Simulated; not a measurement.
## ZrP, relaxed from a wurtzite start to space group P6_3/mmc (read at 0.02 Å)

Method: PBE, scalar-relativistic; no spin polarisation; PAW, 420 eV, Γ-centred 10×10×8 mesh, 0.05 eV Gaussian smearing; PAW files: the program's generated set soft_2.

```xyz
4
Lattice="4.4683 0.0000 0.0000 -2.2341 3.8696 0.0000 0.0000 0.0000 5.2061" Properties=species:S:1:pos:R:3 pbc="T T T"
Zr    2.2341    1.2899    0.3259
Zr    0.0000    2.5797    2.9290
P     2.2341    1.2899    2.9290
P     0.0000    2.5797    0.3259
```

The start was a prototype's sites filled with these elements. The Crystallography Open Database lists the compound in space group Fm-3m (rock salt), so this is a trial structure.

The run above is the reference. The same cell was run again with other input settings; several of them aren't fit for production, so the rows show the settings' effect and aren't properties of the material.

| keys changed | outcome | ΔE (meV/atom) | P (GPa) | gap on the mesh (eV) | cell moment (μB) | largest force component (eV/Å) | SCF iterations | rough core-seconds | new warnings |
| --- | --- | --- | --- | --- | --- | --- | --- | --- | --- |
| none (reference) | converged | 0.0 | 0.0 | metal | – | 0.000 | – | – | – |
| scf.n_extra_bands: 4; hamiltonian.dispersion: "d3bj" | converged | – | -3.2 | metal | – | 0.000 | 6 | 7 | – |
| kpoints.mp_grid.grid: [10, 10, 8] → [8, 8, 6]; scf.n_extra_bands: 32 | converged | -5.4 | -0.1 | metal | – | 0.000 | 6 | 6 | – |
| basis.ecutwfc: 420 → "600 eV" | converged | -0.4 | 0.0 | metal | – | 0.000 | 7 | 16 | – |
| accuracy: "high"; scf.convergence.dr2_threshold: 1e-05 | converged | 0.0 | 0.0 | metal | – | 0.000 | 6 | 7 | force scf threshold loose; stress scf threshold loose |
| scf.eigensolver.kind: "davidson"; basis.precision: "f64"; scf.lower_state_search: "off" | converged | 0.0 | 0.0 | metal | – | 0.000 | 7 | 12 | – |

These changes also left energy (to 0.1 meV/atom), pressure, gap, moment and forces as in the reference: scf.mixing.preconditioner: "kerker"; basis.ecutrho_ratio: 4 → 8.

ΔE is the energy with the smearing extrapolated to zero. It is left out where the change alters the Hamiltonian or the spin treatment. The varied runs start from atomic densities (corrected by the program's trained start where that serves), with the default search for lower states unless a row changes it.

(1) What happens with these changes: scf.occupations.width: 0.05 → 0.3; hamiltonian.xc: "pbe" → "r2scan"?

(2) What happens with these changes: hamiltonian.hubbard: {"sites": [{"species": "Zr", "l": "d", "u_eff": 5.0}], "double_counting": "fll"}; basis.ecutwfc: 420 → "400 eV"?

Answers:

(1) outcome converged, P (GPa) -0.1, gap on the mesh (eV) metal, largest force component (eV/Å) 0.000, SCF iterations 7, rough core-seconds 14, new warnings cutoff below recommended.

(2) outcome converged, P (GPa) 4.8, gap on the mesh (eV) metal, largest force component (eV/Å) 0.000, SCF iterations 9, rough core-seconds 11, new warnings cutoff below recommended; filled band counts differ across k points.

The pair part of a dispersion correction pulls inward (a three-body part mostly pushes out), and in metals and ionic crystals with large ions it often overbinds.

1 further run (cut off, refused for memory, with changed atoms or starts, or in doubt) is left out.

Hardware for the timed runs behind this: 2 threads of Arm Neoverse V2. The hosts were shared with other jobs. The program was a development build.
